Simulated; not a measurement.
Charge transition levels of Ni started on a Ge site in diamond Ge

Supercell of 64 atoms (a = 11.351 Å, b = 11.351 Å, c = 11.351 Å, α = 90.00°, β = 90.00°, γ = 90.00°), the single k point (¼, ¼, ¼) without its symmetry partners, the program with PAW and plane waves, without spin–orbit coupling. Each charge state was relaxed with PBEsol; where several starts ran, each row takes the lowest. The valence top and gap of the host come from its small cell on a dense mesh, with the band extrema sought between the mesh points, lined up by the mean potential. Energies hold the monopole and alignment terms (assumed dielectric constant 16.0) and put the Fermi level at the host's valence top.

PBEsol (host gap 0.00 eV):

```csv
charge,energy less that of q = +1 (eV),moment (μB),nearest atoms to the placed atom or the middle of the vacant sites (Å)
+1*,0.000,0.8,"Ge 2.24, Ge 2.27, Ge 2.27, Ge 2.27"
0,-0.627,0.0,"Ge 2.24, Ge 2.27, Ge 2.27, Ge 2.27"
−1,-0.452,1.0,"Ge 2.24, Ge 2.25, Ge 2.26, Ge 2.26"
```

**Question.** Where do the PBEsol transition levels lie? A level (q/q′) is [E(q′) − E(q)]/(q − q′).

**Answer.** Among the charges computed, from the valence top: (+1/0) at -0.63 eV (with a starred state), below the gap; (0/−1) at 0.18 eV, above the gap.

* the charge sits partly or wholly in a band of the host, so this cell can't place a level with this state, and a match or miss with it says little.

A level within a few tenths of an eV of an edge may be shallow, or near the edge only because that functional's gap is too small. A cell of this size at one k point can't place a shallow carrier.

PBEsol closes or nearly closes the host's gap, so its charge states and levels have no sound basis.

By PBEsol the host's top filled band at this k point lies 0.33 eV below the valence top and its lowest empty band 0.19 eV above the conduction edge. A charge in those bands shifts the levels by as much, and the point-charge term doesn't apply to it.

A level outside the gap means that one of its two charge states isn't stable for a Fermi level in the gap, in this cell.

The zero host gap contradicts germanium's known semiconducting character. The likely cause is the semilocal functional, which lacks the derivative discontinuity and puts the s-like antibonding conduction state at the zone centre too low. The computed (0/−1) position therefore doesn't count against the acceptor behaviour known for substitutional nickel in germanium.

The moments say more about the bonding. In the usual vacancy picture, nickel keeps a nearly full d shell, and the frontier states are t2 combinations of neighbouring germanium dangling bonds with some d admixture. Two electrons in these states can pair, as the zero moment of the neutral state suggests, and a third leaves one unpaired spin, in line with the 1.0 μB of the negative state. The shortest Ni–Ge distances change by only about a hundredth of an ångström between these two charges, which suggests that the added electron is spread over the defect and its surroundings rather than held in one strongly directed bond. Nickel's known second acceptor step remains untested, since the doubly negative state wasn't computed.

Wall times, where recorded: PBEsol single point (2 runs), 1.9 to 2.2 s each on 7 to 8 threads, plus one NVIDIA GB300 GPU for one of the runs; PBEsol relaxation (3 runs, 64 atoms), 10 to 27 s each on one NVIDIA GB200 or GB300 GPU, with 8 threads. They ran on 7 to 8 threads of Arm Neoverse V2, plus one NVIDIA GB200 or GB300 GPU for 4 of the runs. Launch command of the longest: `dft run in.yaml --threads 8 --pin off --max-ram 118750MiB --runs-dir r --events-out ev --progress --plain --backend cuda --devices 0,`. This isn't a like-for-like benchmark. The machines were shared with other jobs. The program was a development build.
